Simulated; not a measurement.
# Is this Dy2O3 structure a true minimum?

It was reached by relaxing an invented guess, and it needn't be the stable form of this composition.

All numbers below come from DFT PBE, scalar-relativistic, plane waves, PAW, and for the lanthanide a 4f-in-core norm-conserving potential. Cutoff 630 eV; k points 6×6×4 on the computed 5-atom cell (Γ-centred); Gaussian smearing, width 0.02 eV; no spin polarisation.

The cell below (5 atoms, space group P-3m1 (No. 164)) is relaxed within its symmetry.

```
Dy O
1.0
     3.66585    0.00000    0.00000
    -1.83293    3.17472    0.00000
     0.00000    0.00000    5.87696
Dy O
2 3
Direct
  0.33333 0.66667 0.25072
  0.66667 0.33333 0.74928
  0.00000 0.00000 0.00000
  0.33333 0.66667 0.64543
  0.66667 0.33333 0.35457
```

For the test a repeat of it with 10 atoms (edges 3.67, 5.88, 6.35 Å) was strained at random (σ = 1.5 % a component), the atoms were moved at random (σ = 0.10 Å), and all was relaxed again on a coarse 4×2×2 mesh (in the run’s order of axes) with 0.10 eV smearing, with no symmetry imposed.

Problem. Is the structure stable against such a distortion?

Solution. It returns, within 1 meV/atom of the unmoved cell on that mesh and with the same symmetry when read at 0.1 Å (P-1 at 0.01 Å, so small strains and shifts remain). So it is stable against the distortions that fit this cell and that this random move excites. Modes that don't fit the cell aren't tested.

The lanthanide is trivalent by construction, without f bands, f moments or other valences.

Wall times, where recorded: PBE single point (10 atoms), 21 s; PBE cell relaxation (2 runs, 5 to 10 atoms), 42 s to 2.6 min each. They ran on one thread of AMD EPYC (Zen 3). Launch command: `dft run input.yaml --threads 1 --pin off --max-ram 2560MiB --backend cpu --events-out ev --progress --plain --runs-dir out`. The times give a sense of scale, and aren't a controlled comparison. The hosts were shared, and the program was a development build.
